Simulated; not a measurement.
The calculation used DFT PBE, scalar-relativistic, plane waves, PAW. All cells share a 420 eV cutoff and Γ-centred k meshes spaced at most about 0.3 Å⁻¹ (about 0.25 or finer for metals, 2π included). Spin is collinear.

Each guess is relaxed in cell and atoms at zero pressure, on a coarse mesh first where it starts far from rest and then on a converged one. The steps can't lower the symmetry of the start, but it can rise. Energies are static (0 K, no zero-point motion).

Two unrelaxed guesses for GdSbTe3:

A. (collinear spin from parallel moments)

```xyz
5
Lattice="5.5937 0.0000 0.0000 0.0000 5.5937 0.0000 0.0000 0.0000 5.5937" Properties=species:S:1:pos:R:3 pbc="T T T"
Gd    2.7968    2.7968    2.7968
Sb    0.0000    0.0000    0.0000
Te    2.7968    0.0000    0.0000
Te    0.0000    2.7968    0.0000
Te    0.0000    0.0000    2.7968
```

B. (collinear spin from parallel moments)

```xyz
5
Lattice="5.2921 0.0000 0.0000 0.0000 5.2921 0.0000 0.0000 0.0000 5.2921" Properties=species:S:1:pos:R:3 pbc="T T T"
Gd    0.0000    0.0000    0.0000
Sb    2.6461    2.6461    2.6461
Te    0.0000    2.6461    2.6461
Te    2.6461    2.6461    0.0000
Te    2.6461    0.0000    2.6461
```

Question: Which guess leads to the lower structure, and by how much?

Answer: Both fall into one structure. A: Pm-3m at 35.0 Å³/atom → Pm-3m (cubic perovskite type) at 37.0 Å³/atom; B: Pm-3m at 29.6 Å³/atom → Pm-3m (cubic perovskite type) at 37.0 Å³/atom. Conventional cell: a = 5.698 Å. Around Gd lie 12 Te at 4.03 Å; around Sb lie 6 Te at 2.85 Å; Te is surrounded by 2 Sb at 2.85 Å, 4 Gd at 4.03 Å and 8 Te at 4.03 Å.

```yaml
crystal:
  lattice:
    - [5.69806, 0.00000, 0.00000]
    - [0.00000, 5.69806, 0.00000]
    - [0.00000, 0.00000, 5.69806]
  atoms:
    - { symbol: Gd, position: [0.00000, 0.00000, 0.00000] }
    - { symbol: Sb, position: [0.50000, 0.50000, 0.50000] }
    - { symbol: Te, position: [0.00000, 0.50000, 0.50000] }
    - { symbol: Te, position: [0.50000, 0.50000, 0.00000] }
    - { symbol: Te, position: [0.50000, 0.00000, 0.50000] }
```

Ends held by symmetry can be saddle points. This end isn't the lowest form computed: that has space group P4mm (No. 99) and lies 0.36 eV/atom below it. Spin–orbit coupling, which can matter for Sb and Te, is left out. In such compounds of Gd a zero gap at this level may well be an artefact, since no Hubbard U is applied. The magnetic state reached may not be the lowest. Some types were kept out of the candidates beforehand, so the set may lack a known form.
